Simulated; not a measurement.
# Charge transition levels of C started on an O site in spinel ZnGa2O4 (first site at 0.489, 0.489, 0.261 in fractions of the cell)

Supercell of 56 atoms (a = 8.340 Å, b = 8.340 Å, c = 8.340 Å, α = 90.00°, β = 90.00°, γ = 90.00°), the single k point (¼, ¼, ¼) without its symmetry partners, the program with PAW and plane waves, without spin–orbit coupling. Each charge state was relaxed with PBEsol; other functionals are single points on PBEsol atoms; where several starts ran, each row takes the lowest. The valence top and gap of the host come from its small cell on a dense mesh, with the band extrema sought between the mesh points, lined up by the mean potential. Energies hold the monopole and alignment terms (assumed dielectric constant 10.4) and put the Fermi level at the host's valence top.

PBEsol (host gap 2.50 eV):

```tsv
charge	energy less that of q = 0 (eV)	moment (μB)	nearest atoms to the placed atom or the middle of the vacant sites (Å)
0	0.000	2.0	Zn 1.90, Ga 2.09, Ga 2.09, Ga 2.14
−1	1.880	1.0	Zn 1.89, Ga 1.94, Ga 2.03, Ga 2.03
−2	4.419	0 (no spin)	Zn 1.89, Ga 1.92, Ga 1.93, Ga 1.93
```

Q: Where do the PBEsol transition levels lie? A level (q/q′) is [E(q′) − E(q)]/(q − q′).

A: Among the charges computed, from the valence top: (0/−1) at 1.88 eV; (−1/−2) at 2.54 eV, above the gap.

HSE06 (host gap 4.36 eV):

```tsv
charge	energy less that of q = 0 (eV)	moment (μB)	nearest atoms to the placed atom or the middle of the vacant sites (Å)
0	0.000	2.0	Zn 1.90, Ga 2.09, Ga 2.09, Ga 2.14
−1	3.035	1.0	Zn 1.89, Ga 1.94, Ga 2.03, Ga 2.03
−2	6.722	0 (no spin)	Zn 1.89, Ga 1.92, Ga 1.93, Ga 1.93
```

Q: Where do the HSE06 transition levels lie? A level (q/q′) is [E(q′) − E(q)]/(q − q′).

A: Among the charges computed, from the valence top: (0/−1) at 3.03 eV; (−1/−2) at 3.69 eV.

r²SCAN (host gap 3.20 eV):

```csv
charge,energy less that of q = 0 (eV),moment (μB),nearest atoms to the placed atom or the middle of the vacant sites (Å)
0,0.000,2.0,"Zn 1.90, Ga 2.09, Ga 2.09, Ga 2.14"
−1,2.246,1.0,"Zn 1.89, Ga 1.94, Ga 2.03, Ga 2.03"
−2,5.207,0 (no spin),"Zn 1.89, Ga 1.92, Ga 1.93, Ga 1.93"
```

Q: Where do the r²SCAN transition levels lie? A level (q/q′) is [E(q′) − E(q)]/(q − q′).

A: Among the charges computed, from the valence top: (0/−1) at 2.25 eV; (−1/−2) at 2.96 eV.

Q: By HSE06 the formation energies against the elements at the valence top are 8.44 eV (q = 0), 11.48 eV (q = −1), 15.16 eV (q = −2). Which of these states is stable with the Fermi level 2.18 eV above the valence top?

A: E(q) + q·E_F gives 8.44 eV (q = 0), 9.30 eV (q = −1), 10.80 eV (q = −2), so q = 0 (charges beyond the list could lie lower).

A level within a few tenths of an eV of an edge may be shallow, or near the edge only because that functional's gap is too small. A cell of this size at one k point can't place a shallow carrier.

A level outside the gap means that one of its two charge states isn't stable for a Fermi level in the gap, in this cell.

Carbon on the oxygen site acts as a deep acceptor: all three functionals put (0/−1) in the upper part of the gap, so it would trap electrons rather than supply free holes. Carbon has two valence electrons fewer than oxygen, and its lower electronegativity places its 2p states well above the O 2p valence band. The neutral moment of 2.0 μB suggests two parallel-spin holes in this carbon 2p shell, one of which is filled in the −1 state.

As electrons are added, the listed Ga neighbours move inwards while the Zn distance hardly changes. This probably reflects stronger Ga–C bonding and greater attraction of the cations to a more negative carbon.

Only HSE06 places the second acceptor level clearly inside the gap. There, −2 is the lowest of the computed charges when the Fermi level is near the conduction band, making the defect a possible compensator of donors. Whether carbon prefers this site to a cation or interstitial site remains open.

Wall times: PBEsol single point (7 runs, 2 to 56 atoms), 1.5 to 16 s each on 2 to 8 threads, plus one NVIDIA GB300 or H100 GPU for 6 of the runs; r2SCAN single point (10 runs, 2 to 56 atoms), 1.6 to 23 s each on 2 to 8 threads, plus one NVIDIA GB200 or GB300 or H100 GPU for 8 of the runs; PBEsol relaxation (3 runs, 56 atoms), 4.7 to 9.6 s each on one NVIDIA GB200 or GB300 GPU, with 8 threads; HSE06 single point (10 runs, 2 to 56 atoms), 3.9 s to 9.3 min each on 2 to 8 threads, plus one NVIDIA GB200 or GB300 or H100 GPU for 8 of the runs. They ran on 2 to 8 threads of AMD EPYC 7R13 or Arm Neoverse V2 (where recorded), plus one NVIDIA GB200 or GB300 or H100 GPU for 25 of the runs. Launch command of the longest: `dft run in.yaml --threads 8 --pin off --max-ram 118750MiB --runs-dir r --events-out ev --progress --plain --backend cuda --devices 0,`. This isn't a like-for-like benchmark. Some machines were shared with other jobs. The program was a development build.
